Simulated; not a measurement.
The elements of this relaxed trial crystal are hidden behind letters.

```
lattice vectors (Å)
   6.1674    0.0000    0.0000
   0.0000    6.1674    0.0000
   0.0000    0.0000    7.5257
fractional positions
X 0.1587 0.8413 0.5000
X 0.8413 0.1587 0.5000
X 0.3413 0.3413 0.0000
X 0.6587 0.6587 0.0000
Z 0.0000 0.5000 0.5000
Z 0.5000 0.0000 0.5000
Z 0.3396 0.6604 0.2350
Z 0.3396 0.6604 0.7650
Z 0.6604 0.3396 0.7650
Z 0.6604 0.3396 0.2350
Z 0.0000 0.5000 0.0000
Z 0.5000 0.0000 0.0000
Z 0.8396 0.8396 0.2650
Z 0.8396 0.8396 0.7350
Z 0.1604 0.1604 0.2650
Z 0.1604 0.1604 0.7350
```

Level of theory: DFT PBE, scalar-relativistic, plane waves, PAW. Settings of the last relaxation (16-atom cell): 420 eV, 6×6×4 k points, Gaussian smearing of 0.10 eV, no spin polarisation.

- Space group: P4_2/mnm (No. 136)
- Conventional cell: a = 6.167 Å, c = 7.526 Å
- Volume per atom: 17.89 Å³
- Density: 6.42 g/cm³
- Energy over the elements: +0.15 eV/atom
- Gap on the 6×6×4 mesh of the 16-atom cell: 0 eV (a metal)

Energies are uncorrected and count from the elements' standard states at the same level.

Question: X is a d-block element of period 4 and Z is a p-block element of period 4. Which elements are they?

Answer: X = Ni, Z = Ge, so the formula is NiGe3. Density times volume gives a mean mass of 6.42 × 17.89/1.6605 = 69.2 u per atom, and this set has 69.1 u. Around Ni lie 2 Ge at 2.32 Å, 6 Ge at 2.54–2.65 Å and 1 Ni at 2.77 Å; Ge on a site of symmetry 2/m is surrounded by 2 Ni at 2.32 Å and 8 Ge at 2.91–3.06 Å; around Ge on a site of symmetry m lie 3 Ni at 2.54–2.65 Å and 5 Ge at 2.80–3.06 Å. Other sets within the hints have nearly the same mass, so mass alone doesn't settle it; this one was computed.

Trial moments died out on the coarse mesh, so the last step has no spin; another magnetic start might hold. Symmetry constrained the relaxation, so the result can be a saddle point. Another cell of the same search, in P4/mmm, lies 145 meV/atom lower, so this cell isn't the stable form at this level.

Timing: 3 of the runs behind this (PBE cell relaxation; inputs of 4 to 16 atoms) took 1.7 to 7.8 min of wall time each, on one thread of Intel Xeon Platinum 8259CL (Skylake/Cascade Lake). Launch command: `dft run input.yaml --threads 1 --pin off --max-ram 2560MiB --backend cpu --events-out ev --progress --plain --runs-dir out`. The hosts were shared with other jobs. The program was a development build.
